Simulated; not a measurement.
All numbers below come from DFT PBE, scalar-relativistic, plane waves, PAW. Settings: cutoff 420 eV, Γ-centred meshes spaced at most about 0.3 Å⁻¹ (2π included), Gaussian smearing. No spin polarisation.

All energies are static (0 K, no zero-point motion).

Question: Order these relaxed structures of YPO4 by energy, lowest first, with the energy over the lowest of them.
A.

```cif
data_structure
_symmetry_space_group_name_H-M 'I4_1/amd:1'
_symmetry_Int_Tables_number 141
_cell_length_a 6.9772
_cell_length_b 6.9772
_cell_length_c 6.0541
_cell_angle_alpha 90.000
_cell_angle_beta 90.000
_cell_angle_gamma 90.000
_cell_volume 294.72
loop_
_atom_site_label
_atom_site_type_symbol
_atom_site_symmetry_multiplicity
_atom_site_Wyckoff_symbol
_atom_site_fract_x
_atom_site_fract_y
_atom_site_fract_z
_atom_site_occupancy
Y1 Y 4 a 0.00000 0.50000 0.25000 1
P1 P 4 b 0.50000 0.00000 0.25000 1
O1 O 16 h 0.67408 0.00000 0.08922 1
```

B.

```cif
data_structure
_symmetry_space_group_name_H-M 'Imma'
_symmetry_Int_Tables_number 74
_cell_length_a 5.3833
_cell_length_b 7.5771
_cell_length_c 7.2593
_cell_angle_alpha 90.000
_cell_angle_beta 90.000
_cell_angle_gamma 90.000
_cell_volume 296.11
loop_
_atom_site_label
_atom_site_type_symbol
_atom_site_symmetry_multiplicity
_atom_site_Wyckoff_symbol
_atom_site_fract_x
_atom_site_fract_y
_atom_site_fract_z
_atom_site_occupancy
Y1 Y 4 b 0.00000 0.00000 0.50000 1
P1 P 4 e 0.50000 0.75000 0.41650 1
O1 O 8 i 0.74389 0.25000 0.46466 1
O2 O 8 h 0.50000 0.07816 0.69769 1
```

Answer: A (0 meV/atom), B (101 meV/atom). Forms: A zircon type, I4_1/amd; B Imma. Counting O atoms around P and Y (those within 1.25 times the shortest such distance or 1.15 times the sum of covalent radii): A has Y 8, P 4; B has Y 6, P 4. Origin: A, reached from a cell as deposited in COD, among other starts; B, invented.

Cells relaxed within their symmetry can be saddle points. Some candidate types were left out of the draw beforehand, so a known form may be missing.
